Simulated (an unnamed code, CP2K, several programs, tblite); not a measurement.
Energy against volume for BaCd2N2 (CaAl2Si2 type), at fixed shape and fractional coordinates, computed by several methods (PBE and r2SCAN, where shown, with plane waves in the unnamed code); the cell shown is that of r2SCAN. With free coordinates or axes held, a curve is too stiff, and on another method's shape its minimum isn't the method's own volume. The symmetry is P-3m1 (No. 164, trigonal); a = 3.885 Å, c = 6.847 Å in the conventional setting, 17.90 Å³ an atom. Ba has 6 N at 2.88 Å; Cd has 4 N at 2.35–2.54 Å; N has 4 Cd at 2.35–2.54 Å and 3 Ba at 2.88 Å. These are computed values for a spin-unpolarised cell that may be hypothetical; none is a measurement. Energies count from each curve's lowest point; fits are third-order Birch-Murnaghan.

```
Ba Cd N
1.0
     3.88459    0.00000    0.00000
    -1.94229    3.36415    0.00000
     0.00000    0.00000    6.84695
Ba Cd N
1 2 2
Direct
  0.00000 0.00000 0.00000
  0.33333 0.66667 0.63350
  0.66667 0.33333 0.36650
  0.33333 0.66667 0.26318
  0.66667 0.33333 0.73682
```

PBE/SZV (CP2K), on the shape of the cell shown:
```
V (Å³/atom)  E (meV/atom)
     15.748        460.73
     16.822        252.80
     17.896        118.95
     18.969         39.39
     20.043          0.00
```
The lowest point is an end point, so the minimum isn't bracketed.

light PBE (260 eV, its own mesh), on the shape of the cell shown:
```csv
V (Å³/atom),E (meV/atom)
16.464,72.23
17.180,34.56
17.896,10.38
18.611,18.05
19.327,0.00
20.043,28.49
```
The points scatter about a smooth fit, as a low cutoff and a light mesh can make them, so no fit is quoted.

GFN2-xTB (tblite), on the shape of the cell shown, as a cluster of 90 atoms at the zone centre:
```
V (Å³/atom)  E (meV/atom)
     15.748          0.00
     16.822         64.77
     17.896        136.38
     18.969        211.65
     20.043        287.83
```
The lowest point is an end point, so the minimum isn't bracketed.

Question: PBE/DZVP (CP2K), on the shape of the cell shown, gives
```tsv
V (Å³/atom)	E (meV/atom)
15.748	180.40
16.822	68.25
17.896	13.47
18.969	0.00
20.043	16.29
```
What equilibrium volume and bulk modulus follow?

Answer: V₀ = 18.86 Å³ an atom and B₀ = 80 GPa.

PBE, on the shape of its own relaxed cell:
```csv
V (Å³/atom),E (meV/atom)
17.235,18.98
17.785,4.53
18.335,0.00
18.885,3.87
19.435,14.87
```
V₀ = 18.34 Å³ an atom and B₀ = 81 GPa.

Wall time of the runs: PBE single point in the unnamed code (11 runs, 5 atoms), 0.84 to 2.5 s each on 2 threads. They ran on Arm Neoverse V2. The hosts were shared, and the unnamed code was a development build.
